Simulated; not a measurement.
# Computed properties of Na$_{3}$Sb

```yaml
crystal:
  lattice:
    - [0.00000, 3.76775, 3.76775]
    - [3.76775, 0.00000, 3.76775]
    - [3.76775, 3.76775, 0.00000]
  atoms:
    - { symbol: Sb, position: [0.00000, 0.00000, 0.00000] }
    - { symbol: Na, position: [0.50000, 0.50000, 0.50000] }
    - { symbol: Na, position: [0.25000, 0.25000, 0.25000] }
    - { symbol: Na, position: [0.75000, 0.75000, 0.75000] }
```

Atom numbers follow the list: Sb1, Na2, Na3, Na4.

The conventional cell has a = 7.535 Å, b = 7.535 Å, c = 7.535 Å, α = 90.00°, β = 90.00°, γ = 90.00°. Sb (atom 1) has 8 Na at 3.26 Å as nearest neighbours. Na (atom 2) is surrounded by 8 Na at 3.26 Å. Around Na (atom 3) lie 4 Sb at 3.26 Å and 4 Na at 3.26 Å.

The structure comes from a relaxation in the same program, started in the D03 type, and has space group Fm-3m. Whether it is a known phase or the ground state wasn't checked.

Spin–orbit coupling is left out, though it moves levels of the heavy atoms by tenths of an eV or more.

Levels of theory: DFT, PBE, all-electron LAPW, scalar-relativistic; DFT, PBE, PAW with the program's default frozen-core files, scalar-relativistic.

For LAPW: a Γ-centred 8×8×8 k mesh, Fermi–Dirac smearing of 0.05 eV, basis error target 0.5 meV/atom, no spin polarisation. PAW takes a cutoff of 420 eV at this cell. The runs share mesh, smearing and spin set-up. Values come from LAPW unless marked.

```json
{
  "Pressure at this cell": "0.02 GPa",
  "Volume per atom": "180.5 bohr³"
}
```

(1) Löwdin charges (with 0.14 e of the cell spilling out of the atomic basis, so their sizes and signs hang on that basis): what does the calculation give?

(2) Bader charges (from the PAW run): what does the calculation give?

(3) Band gap: what does the calculation give?

Answers

(1) Sb1 -1.42, Na2 0.54, Na3 0.51 e.

(2) Sb1 -2.23, Na2 +0.75, Na3 +0.74 e.

(3) 0.39 eV, direct at Γ (so small a gap may close at points that the mesh and path miss).

Of two timed runs behind this (inputs of 4 atoms), the shorter took 24 s of wall time and the longer 29 s, on one thread (processor not recorded). The program was a development build.
